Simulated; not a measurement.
Theory: DFT PBE, scalar-relativistic, plane waves, PAW, and for the lanthanide a 4f-in-core norm-conserving potential. All cells share a 770 eV cutoff and Γ-centred k meshes spaced at most about 0.3 Å⁻¹ (about 0.25 or finer for metals, 2π included). No spin polarisation in the final relaxations.

Temperature and zero-point effects are left out.

Compare these two cells of ErZn, each relaxed at this level.

A.

```
CELL_PARAMETERS angstrom
3.47306 0.00000 0.00000
-1.73653 3.00776 0.00000
0.00000 0.00000 4.56558
ATOMIC_POSITIONS crystal
Er 0.66667 0.33333 0.50000
Zn 0.33333 0.66667 0.00000
```

B.

```
CELL_PARAMETERS angstrom
3.52588 0.00000 0.00000
0.00000 3.52588 0.00000
0.00000 0.00000 3.52588
ATOMIC_POSITIONS crystal
Er 0.50000 0.50000 0.50000
Zn 0.00000 0.00000 0.00000
```

Task: Which is lower in energy, and by how much?

Result: B is lower, by 0.30 eV/atom. A has space group P-6m2 (No. 187), 23.8 Å³/atom and no gap on its mesh; B has the caesium chloride type, space group Pm-3m (No. 221), 21.9 Å³/atom and no gap. Counting all near atoms (those within 1.25 times the shortest distance at each site; a plus sign parts nearer from farther groups), A has Er 6+6, Zn 6+6 and B has Er 8+6, Zn 8+6. The denser one is the lower, and pressure would at first widen the difference. In A, Er is surrounded by 6 Zn at 3.04 Å and 6 Er at 3.47 Å; around Zn lie 6 Er at 3.04 Å and 6 Zn at 3.47 Å. In B, Er has 8 Zn at 3.05 Å and 6 Er at 3.53 Å; Zn has 8 Er at 3.05 Å and 6 Zn at 3.53 Å. Both come from invented guesses.

Cells relaxed within their symmetry can be saddle points.

The lanthanide is trivalent by construction, without f bands, f moments or other valences.

Of two of the runs behind this (PBE cell relaxation; inputs of 2 atoms), the shorter needed 87 s of wall time and the longer 7.5 min, on one thread of Arm Neoverse V1. Launch command: `dft run input.yaml --threads 1 --pin off --max-ram 2560MiB --backend cpu --events-out ev --progress --plain --runs-dir out`. The hosts were shared, so the times are rough. The program was a development build.
